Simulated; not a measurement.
**LaNi₂Si₂ in the ThCr2Si2-type structure**

Method: PBE, scalar-relativistic; collinear spin; PAW, 420 eV, Γ-centred 10×10×10 mesh, 0.05 eV Gaussian smearing. The datasets are the program's generated set soft_2.

```
La Ni Si
1.0
    -2.05953    2.05953    4.84521
     2.05953   -2.05953    4.84521
     2.05953    2.05953   -4.84521
La Ni Si
1 2 2
Direct
  0.00000 0.00000 0.00000
  0.75000 0.25000 0.50000
  0.25000 0.75000 0.50000
  0.36710 0.36710 0.00000
  0.63290 0.63290 0.00000
```

The start was a prototype's sites filled with these elements; the Crystallography Open Database holds the compound in this structure.

Magnetic state: non-magnetic, site spin moments none.

Cell and atoms are those of this level's equilibrium.

The cell has space group I4/mmm (read at 0.01 Å). In it the stress is 0.03, 0.03, 0.00, 0.00, 0.00, 0.00 GPa and the largest force component 0.000 eV/Å. Each change below starts from this cell, without further relaxation. Stress is in GPa, positive in compression, in the order xx, yy, zz, yz, xz, xy; energies are counted from the cell above and are free energies with the smearing's entropy, which match forces and stress in a metal.

Problem. What happens when atom 5 (Si) is moved by 0.02 Å along y?

Solution. The energy changes by 1.7 meV per cell, and the force on it along the shift is -0.173 eV/Å (−F/u = 8.66 eV/Å²). Stress: 0.03, 0.04, 0.01, 0.08, 0.00, 0.00.
| atom | Fx (eV/Å) | Fy | Fz |
| --- | --- | --- | --- |
| La1 | 0.000 | 0.052 | -0.001 |
| Ni2 | 0.000 | 0.002 | 0.000 |
| Ni3 | 0.000 | 0.103 | 0.003 |
| Si4 | 0.000 | 0.016 | 0.000 |
| Si5 | 0.000 | -0.173 | -0.002 |
In a harmonic crystal the energy would rise by −½F·u = ½ × 8.66 × 0.02² eV = 1.7 meV, which matches.

Problem. What happens when atom 1 (La) is moved by 0.05 Å along y?

Solution. The energy changes by 8.6 meV per cell, and the force on it along the shift is -0.343 eV/Å (−F/u = 6.86 eV/Å²). Stress: 0.10, 0.05, 0.06, 0.00, 0.00, 0.00.
```tsv
atom	Fx (eV/Å)	Fy	Fz
La1	0.000	-0.343	0.000
Ni2	0.000	0.042	0.001
Ni3	0.000	0.042	-0.001
Si4	0.000	0.130	-0.008
Si5	0.000	0.130	0.008
```
In a harmonic crystal the energy would rise by −½F·u = ½ × 6.86 × 0.05² eV = 8.6 meV, which matches.

Problem. What stress follows from an engineering strain of 2 % in xz, atoms carried along?

Solution. 0.12, 0.06, 0.02, 0.00, -1.82, 0.00 GPa; the energy changes by 9.4 meV per cell.
```tsv
atom	Fx (eV/Å)	Fy	Fz
La1	0.000	0.000	0.000
Ni2	-0.084	0.000	0.003
Ni3	0.084	0.000	-0.003
Si4	-0.040	0.000	0.003
Si5	0.040	0.000	-0.003
```
The change of the stress over the strain gives a clamped-atom stiffness of about 91 GPa for this component.
In a harmonic crystal the energy would rise by V(½Cε² − σ₀ε), with σ₀ the stress of the unstrained cell, = 9.4 meV, which matches.

Problem. What stress follows from an engineering strain of 3 % in xx, atoms carried along?

Solution. -6.08, -1.78, -2.59, 0.00, 0.00, 0.00 GPa; the energy changes by 48.3 meV per cell.
```tsv
atom	Fx (eV/Å)	Fy	Fz
La1	0.000	0.000	0.000
Ni2	0.000	0.000	-0.079
Ni3	0.000	0.000	0.079
Si4	0.000	0.000	-0.101
Si5	0.000	0.000	0.101
```
The change of the stress over the strain gives a clamped-atom stiffness of about 203 GPa for this component, a secant value that lies under the elastic constant in tension and over it in compression, by several per cent for each per cent of strain.
In a harmonic crystal the energy would rise by V(½Cε² − σ₀ε), with σ₀ the stress of the unstrained cell, = 46.6 meV, close to the run's value; the rest has the sign of the anharmonic part, which a secant stiffness overstates.

Problem. All atoms and the cell are disturbed at random:
```
CELL_PARAMETERS angstrom
-2.08260 2.06804 4.86445
2.05195 -2.08017 4.85657
2.04167 2.03923 -4.86960
ATOMIC_POSITIONS crystal
La 0.99183 0.97032 0.97467
Ni 0.71948 0.20202 0.39525
Ni 0.28176 0.77679 0.58116
Si 0.39242 0.39053 0.03170
Si 0.61451 0.66034 0.01723
```
Give the energy change, the stress and the forces.

Solution. 1092.0 meV per cell; stress 8.31, 10.57, 5.05, -4.36, 4.40, 2.76 GPa.
```
atom  Fx (eV/Å)      Fy      Fz
 La1      1.097   0.247   0.460
 Ni2      2.360   2.351  -0.078
 Ni3     -1.096  -2.602   0.946
 Si4     -0.133  -1.896  -0.426
 Si5     -2.229   1.900  -0.901
```

Problem. All atoms and the cell are disturbed at random:
```
CELL_PARAMETERS angstrom
-2.02249 1.93505 4.81033
2.04565 -2.14262 4.90840
2.07617 2.19629 -4.89855
ATOMIC_POSITIONS crystal
La 0.95889 0.01788 0.95820
Ni 0.79125 0.27498 0.55897
Ni 0.23680 0.72195 0.46395
Si 0.35829 0.34209 0.98171
Si 0.65476 0.64311 0.03716
```
Give the energy change, the stress and the forces.

Solution. 590.3 meV per cell; stress 2.55, 5.14, 2.77, 5.86, -1.52, -1.56 GPa.
```
atom  Fx (eV/Å)      Fy      Fz
 La1     -0.423   1.732  -0.807
 Ni2     -0.099  -1.754  -0.565
 Ni3      0.300   0.800   0.317
 Si4      0.130   1.086   0.810
 Si5      0.092  -1.865   0.245
```

These numbers lack spin–orbit coupling.

The response to the Si shift shows how directional the Ni–Si network is. Ni3 takes up 0.103 eV/Å and Ni2 only 0.002, because the short bonds from Si5 to Ni3 have a component along the displacement, while those to Ni2 lie perpendicular to it. This is the pattern of stiff, nearly central forces, as expected for covalent Ni 3d–Si 3p bonding.

La is no loose filler: its restoring constant of 6.86 eV/Å² is not far below the 8.66 of Si. Its displacement loads each Si more than each Ni, although the two kinds of contact are about equally long. Part of this is geometric, since only half of the La–Ni contacts have a component along the shift; the rest suggests stronger La–Si coupling.

The absence of a moment fits a largely filled Ni 3d band. Under both strains Ni and Si feel internal forces, so letting them relax would lower the two stiffnesses. The Si–Si contact along c remains untested in stretching, as the single Si shift runs across it.

Cost: 7 timed runs behind this (inputs of 5 atoms) took 33 s to 3.1 min of wall time each (median 57 s), on 4 threads of Arm Neoverse V1. Launch command: `dft run input.yaml --threads 4 --pin off --max-ram 8192MiB --backend cpu --events-out ev --progress --plain --runs-dir out`. The hosts were shared with other jobs. The program was a development build.
